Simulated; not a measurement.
Relaxing Rh

Theory: DFT PBE, scalar-relativistic, plane waves, PAW. Cutoff 420 eV, Γ-centred k mesh, Gaussian smearing, no spin polarisation in the final step.

The start is a random cell of Rh without symmetry, drawn with lower limits on the distances.

```yaml
crystal:
  lattice:
    - [3.05269, 0.00000, 0.00000]
    - [0.23719, 3.70778, 0.00000]
    - [0.27186, -0.94988, 3.08955]
  atoms:
    - { symbol: Rh, position: [0.75000, 0.27057, 0.40754] }
    - { symbol: Rh, position: [0.18008, 0.69653, 0.99498] }
```

Cell and atoms relax at zero pressure; the relaxation can't lower the symmetry of the start. After a coarse first stage the cell is made exact in the group found at 0.06 Å.

Q: What does it relax into?

A: It ends in Fm-3m (No. 225). The result has the fcc structure. Conventional cell: a = 3.830 Å. Rh has 12 Rh at 2.71 Å.

```xyz
1
Lattice="0.0000 1.9150 1.9150 1.9150 0.0000 1.9150 1.9150 1.9150 0.0000" Properties=species:S:1:pos:R:3 pbc="T T T"
Rh    0.0000    0.0000    0.0000
```

Q: What are its volume, density and gap?

A: The volume per atom is 14.04 Å³, the density is 12.17 g/cm³ and the gap on the 28×28×28 mesh is 0 eV (a metal).

The final run used a 28×28×28 mesh on its 1-atom cell and 0.10 eV smearing. Symmetry constrained the relaxation, so the result can be a saddle point. The steps took of the order of 70 core-seconds in all.